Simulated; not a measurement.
B4SbP3 as one 8-atom ordering (Pmm2) on the zincblende lattice at its r2SCAN geometry, run in a PAW code at 2 levels of theory. Spin-unpolarised throughout. Whether this structure exists isn't addressed.

The HSE06 input:
```yaml
crystal:
  lattice:
    - [3.3252814724, 0.0, 0.0]
    - [0.0, 6.6681558979, 0.0]
    - [0.0, 0.0, 4.7198408666]
  atoms:
    - { symbol: P, position: [0.0, 0.2388711306, 0.0001755126] }
    - { symbol: B, position: [0.5, 0.2260446265, 0.7664125133] }
    - { symbol: P, position: [0.5, 0.0, 0.5067670109] }
    - { symbol: B, position: [0.0, 0.0, 0.2647990313] }
    - { symbol: P, position: [0.0, 0.7611288694, 0.0001755126] }
    - { symbol: B, position: [0.5, 0.7739553735, 0.7664125133] }
    - { symbol: Sb, position: [0.5, 0.5, 0.4968176466] }
    - { symbol: B, position: [0.0, 0.5, 0.1984402596] }
kpoints:
  mp_grid: { grid: [4, 2, 4] }
  band_path:
    path:
      - [0.0, 0.0, 0.0]
      - [0.5, 0.0, 0.0]
      - [0.5, 0.5, 0.0]
      - [0.0, 0.5, 0.0]
      - [0.0, 0.0, 0.5]
      - [0.5, 0.0, 0.5]
      - [0.5, 0.5, 0.5]
      - [0.0, 0.5, 0.5]
      - [0.0, 0.0, 0.174479]
    npoints: 1
hamiltonian:
  xc: hse06
scf:
  occupations: { method: fixed }
  n_extra_bands: 6
output:
  forces: true
  stress: true
  eigenvalues: true
```

Main results, then, where recorded, the levels near the gap in eV from the Fermi energy (columns number the bands from 0), one row a point of the path (Γ, X, S, Y, Z, U, R, T, Γ–Z (0.35)):
```
Crystal: 8 atoms, lattice volume = 104.655 Å³
Symmetry: 4 space group operations
Space group: Pmm2 (ITA 25)
```
```
Basis set: ecut = 420 eV, 2071 PW (Γ)
k-points: 18 of 32 (time reversal used)
Exchange kernel: α = 0.2500, screened, ω = 0.2079 Å⁻¹, Wigner–Seitz truncation, v(0) = 1019.1086 eV·Å³, q-mesh 4×2×4
hybrid outer 1: dexx = +1.355e-2 eV, tail = 2.80e-5 eV
hybrid outer 2: dexx = +5.565e-7 eV, tail = 6.65e-9 eV, Δε = 7.54e-4 eV, ΔF = 1.89e-3 eV/Å
hybrid SCF converged: 2 outer / 12 inner (+5 warm-up)
Free energy (F): -9382.590833 eV
Fermi energy:    9.975044 eV
--- Forces (eV/Å), atoms counted from 1 ---
  atom   1  P       0.00000      0.01383    -0.00946
  atom   2  B       0.00000      0.08208      0.00778
  atom   3  P       0.00000      0.00000      0.02042
  atom   4  B       0.00000      0.00000    -0.00880
  atom   5  P       0.00000    -0.01383    -0.00946
  atom   6  B       0.00000    -0.08208      0.00778
  atom   7  Sb      0.00000      0.00000    -0.02055
  atom   8  B       0.00000      0.00000      0.01224
--- Stress (GPa, compression-positive) ---
       -0.738622       0.000000       0.000000
        0.000000      -0.683765       0.000000
        0.000000       0.000000      -2.368763
  P = ⅓ Tr σ = -1.2637 GPa (-12.637 kbar)
```
```tsv
band_18	band_19	band_20	band_21	band_22	band_23
-0.613	-0.473	-0.012	1.266	1.667	3.443
-4.223	-3.186	-1.753	1.264	1.433	1.631
-4.747	-4.071	-4.003	2.412	3.053	3.264
-2.689	-1.531	0.000	1.790	2.553	3.876
-2.126	-1.976	-0.957	1.599	1.969	3.300
-2.468	-2.310	-1.658	3.173	3.898	4.504
-3.833	-3.715	-3.329	3.849	4.214	4.476
-2.895	-2.274	-1.160	2.971	3.378	3.474
-1.280	-1.096	-0.484	1.204	2.094	3.282
```

HSE06 gives an indirect gap of 1.20 eV, from Y to Γ–Z (0.35 of the way from Γ); the least direct gap is 1.28 eV at Γ.

Question: Another run on the same cell gave
```
Basis set: ecut = 420 eV, 2071 PW (Γ)
k-points: 18 of 32 (time reversal used)
hybrid outer 1: dexx = +2.085e-2 eV, tail = 4.29e-5 eV
hybrid outer 2: dexx = +2.239e-6 eV, tail = 1.09e-8 eV, Δε = 1.26e-3 eV, ΔF = 3.42e-3 eV/Å
hybrid SCF converged: 2 outer / 12 inner (+5 warm-up)
Free energy (F): -9382.549759 eV
Fermi energy:    9.625092 eV
--- Forces (eV/Å), atoms counted from 1 ---
  atom   1  P       0.00000      0.00916    -0.00944
  atom   2  B       0.00000      0.08897      0.00359
  atom   3  P       0.00000      0.00000      0.01972
  atom   4  B       0.00000      0.00000    -0.00948
  atom   5  P       0.00000    -0.00916    -0.00944
  atom   6  B       0.00000    -0.08897      0.00359
  atom   7  Sb      0.00000      0.00000    -0.02261
  atom   8  B       0.00000      0.00000      0.02405
--- Stress (GPa, compression-positive) ---
       -0.851229       0.000000       0.000000
        0.000000      -0.791442       0.000000
        0.000000       0.000000      -2.451628
  P = ⅓ Tr σ = -1.3648 GPa (-13.648 kbar)
```
```tsv
band_18	band_19	band_20	band_21	band_22	band_23
-0.599	-0.470	-0.007	1.977	2.376	4.157
-4.247	-3.217	-1.772	1.960	2.132	2.327
-4.786	-4.104	-4.032	3.117	3.770	3.980
-2.710	-1.542	0.000	2.503	3.265	4.581
-2.136	-1.990	-0.973	2.303	2.669	4.009
-2.484	-2.322	-1.676	3.883	4.609	5.225
-3.866	-3.748	-3.357	4.562	4.930	5.195
-2.916	-2.285	-1.180	3.686	4.094	4.189
-1.280	-1.100	-0.486	1.912	2.806	3.988
```
Which level of theory gave it?

Answer: It is PBE0, judged by the exchange loop and the size of the gap (a near hybrid could fit too), on 4×2×4; the blocks that differ from the first input, but for the band path:
```yaml
hamiltonian:
  xc: pbe0
```
With PBE0 the valence top lies at Y and the conduction bottom at Γ–Z (0.35 of the way from Γ), 1.91 eV higher; the smallest vertical gap, at Γ, is 1.98 eV. With the atoms held, the mean pressure is -1.4 GPa (compression positive). (The program warns that its thresholds are loose for a hybrid's stress.)

Totals of different functionals can't be compared.

No spin-orbit coupling is included; it can move band edges with weight on the heavy atoms by tenths of an eV.

The meshes of the hybrids are coarse, so their gaps aren't converged to the digits shown.

Wall times with 8 atoms in the input: PBE band structure, 23 s; PBE relaxation, 68 s; r2SCAN relaxation, 2 min; HSE06 single point, 3.7 min; PBE0 single point, 4.6 min. They ran on 4 threads of AMD EPYC (Zen 3). Launch command: `dft run input.yaml --threads 4 --pin off --max-ram 6451MiB --backend cpu --events-out ev --progress --plain --runs-dir out`. Each time covers all that its run computed. The hosts were shared, so the times are rough. The program was a development build.
